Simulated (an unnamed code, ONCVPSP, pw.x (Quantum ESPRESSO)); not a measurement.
# pw.x on fcc W: one setting changed

Potential: optimised norm-conserving Vanderbilt (ONCV), ONCVPSP 4.0.1.1 (patched build), PBE; core [Kr] 4d10 4f14, reference 5s2 5p6 5d5 6s1; waves: 5s+6s: rc 1.80 bohr, ncon 4, nbas 8, qcut 5.9 1/bohr, 2 projectors; 5p: rc 1.85 bohr, ncon 4, nbas 8, qcut 6.1 1/bohr, 3 projectors, debl 0.6 Ha; 5d: rc 2.65 bohr, ncon 4, nbas 8, qcut 7 1/bohr, 3 projectors, debl 4 Ha; local part: polynomial inside 1.25 bohr (lpopt 2, dvloc0 2 Ha); core correction: Teter function fitted to the true core (icmod 2), fcfact 0.5. In the p channel the program set the typed energies aside and used -1.522, 0.250, 0.850 Ha.

The reference run (k-mesh 14³, cutoffs 50/200 Ry, Fermi–Dirac 0.01 Ry, mixing_beta 0.4, conv_thr 1e-9, no spin) gives -2.61 GPa at 16.478 Å³/atom, where all-electron LAPW gives -0.06 GPa. This run, with its own iteration cap, changes input_dft to pbee, a wrong or extreme entry chosen on purpose.

```
&control
  calculation='scf', prefix='x', pseudo_dir='./', outdir='./tmp', tstress=.true., disk_io='none'
/
&system
  ibrav=0, nat=1, ntyp=1, ecutwfc=50, ecutrho=200, nbnd=15,
  occupations='smearing', smearing='fd', degauss=0.01, input_dft='pbee'
/
&electrons
  conv_thr=1e-09, mixing_beta=0.4, electron_maxstep=70
/
ATOMIC_SPECIES
W 1.0 W.UPF
CELL_PARAMETERS angstrom
  0.00000000 2.01972156 2.01972156
  2.01972156 0.00000000 2.01972156
  2.01972156 2.01972156 0.00000000
ATOMIC_POSITIONS crystal
W 0.0000 0.0000 0.0000
K_POINTS automatic
14 14 14 0 0 0
```

```bash
pw.x < W.scf.in > W.scf.out
```

Question: How does the run end?

Answer: It converges in 8 iterations; the free energy moves by +518.27 eV/atom and the pressure by +229.72 GPa. The name is a misspelling that pw.x reads only in part, so most of exchange and correlation is missing and the result is not meaningful.

```
Exchange-correlation= PBEE
     Message from routine setup:
     using ibrav=0 with symmetry is DISCOURAGED, use correct ibrav instead
     lattice parameter (alat)  =       5.3977  a.u.
     unit-cell volume          =     111.1991 (a.u.)^3
     number of electrons       =        14.00
     number of Kohn-Sham states=           15
     kinetic-energy cutoff     =      50.0000  Ry
     charge density cutoff     =     200.0000  Ry
     scf convergence threshold =      1.0E-09
     Exchange-correlation= PBEE
     number of k points=   104  Fermi-Dirac smearing, width (Ry)=  0.0100
     iteration #  1     ecut=    50.00 Ry     beta= 0.40
     total energy              =    -119.71895715 Ry
     estimated scf accuracy    <       1.26650740 Ry
     iteration #  2     ecut=    50.00 Ry     beta= 0.40
     total energy              =    -119.75313179 Ry
     estimated scf accuracy    <       0.12930529 Ry
     iteration #  3     ecut=    50.00 Ry     beta= 0.40
     total energy              =    -119.78979569 Ry
     estimated scf accuracy    <       0.00066181 Ry
     iteration #  4     ecut=    50.00 Ry     beta= 0.40
     total energy              =    -119.78991188 Ry
     estimated scf accuracy    <       0.00012092 Ry
     iteration #  5     ecut=    50.00 Ry     beta= 0.40
     total energy              =    -119.78994206 Ry
     estimated scf accuracy    <       0.00000345 Ry
     iteration #  6     ecut=    50.00 Ry     beta= 0.40
     total energy              =    -119.78994280 Ry
     estimated scf accuracy    <       0.00000011 Ry
     iteration #  7     ecut=    50.00 Ry     beta= 0.40
     total energy              =    -119.78994280 Ry
     estimated scf accuracy    <          5.9E-09 Ry
     iteration #  8     ecut=    50.00 Ry     beta= 0.40
     the Fermi energy is    36.2402 ev
!    total energy              =    -119.78994281 Ry
     estimated scf accuracy    <          4.9E-10 Ry
     smearing contrib. (-TS)   =      -0.00420926 Ry
     The total energy is F=E-TS. E is the sum of the following terms:
     one-electron contribution =     -15.31351150 Ry
     hartree contribution      =      13.57152087 Ry
     xc contribution           =      -0.32056346 Ry
     ewald contribution        =    -117.72317946 Ry
     convergence has been achieved in   8 iterations
          total   stress  (Ry/bohr**3)                   (kbar)     P=     2271.14
     Message from routine punch:
     Nothing written, as per user request (disk_io='none')
```

The run took about 20 s on one core of a shared host (Neoverse-N1, 64 threads, 124 GiB, load 55).

Quantum ESPRESSO was version 7.5.
